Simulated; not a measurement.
Method: DFT PBE, scalar-relativistic, plane waves, PAW. Settings: cutoff 420 eV, Γ-centred meshes spaced at most about 0.3 Å⁻¹ (2π included), Gaussian smearing. No spin polarisation.

These are static total energies at zero pressure.

**Question.** Order these relaxed structures of Sn3GeO8 by energy, lowest first, with the energy over the lowest of them.
A.

```
Sn Ge O
1.0
     4.69337    0.00000    0.00000
     0.00000    5.72000    0.00000
    -0.11567    0.00000    5.18855
Sn Ge O
3 1 8
Direct
  0.00000 0.17487 0.50000
  0.50000 0.65802 0.50000
  0.00000 0.83456 0.00000
  0.50000 0.33968 0.00000
  0.72275 0.38852 0.69339
  0.24851 0.11933 0.83843
  0.75149 0.11933 0.16157
  0.27725 0.38852 0.30661
  0.72634 0.59582 0.16701
  0.22397 0.89277 0.33522
  0.77603 0.89277 0.66478
  0.27366 0.59582 0.83299
```

B.

```
Sn Ge O
1.0
     3.34579   -3.36041    0.00000
     3.34579    3.36041    0.00000
     0.00000    0.00000    6.31895
Sn Ge O
3 1 8
Direct
  0.50000 0.50000 0.50000
  0.00000 0.00000 0.75649
  0.00000 0.00000 0.24351
  0.50000 0.50000 0.00000
  0.20720 0.20720 0.00000
  0.19233 0.19233 0.50000
  0.79280 0.79280 0.00000
  0.80767 0.80767 0.50000
  0.68720 0.31280 0.76598
  0.68720 0.31280 0.23402
  0.31280 0.68720 0.76598
  0.31280 0.68720 0.23402
```

C.

```
Sn Ge O
1.0
     3.54819    2.04855    2.98799
    -3.54819    2.04855    2.98799
     0.00000   -4.09710    2.98799
Sn Ge O
3 1 8
Direct
  0.50000 0.00000 0.50000
  0.50000 0.50000 0.00000
  0.00000 0.50000 0.50000
  0.00000 0.00000 0.00000
  0.35162 0.35162 0.35162
  0.14943 0.68231 0.83827
  0.83827 0.14943 0.68231
  0.68231 0.83827 0.14943
  0.64838 0.64838 0.64838
  0.85057 0.31769 0.16173
  0.16173 0.85057 0.31769
  0.31769 0.16173 0.85057
```

**Answer.** B (0 meV/atom), A (16 meV/atom), C (109 meV/atom). Forms: B Cmmm; A P2; C R-3. Counting O atoms around Ge and Sn (those within 1.25 times the shortest such distance or 1.15 times the sum of covalent radii, 1.27 where that leaves under three): B has Sn 6, Ge 6; A has Sn 6, Ge 6; C has Sn 6, Ge 6. All come from invented guesses. Shaken at random and relaxed again, A came back. Shaken at random and relaxed again, C came back.

Cells without such a test can be saddle points. Some types were kept out of the candidates beforehand, so the set may lack a known form.
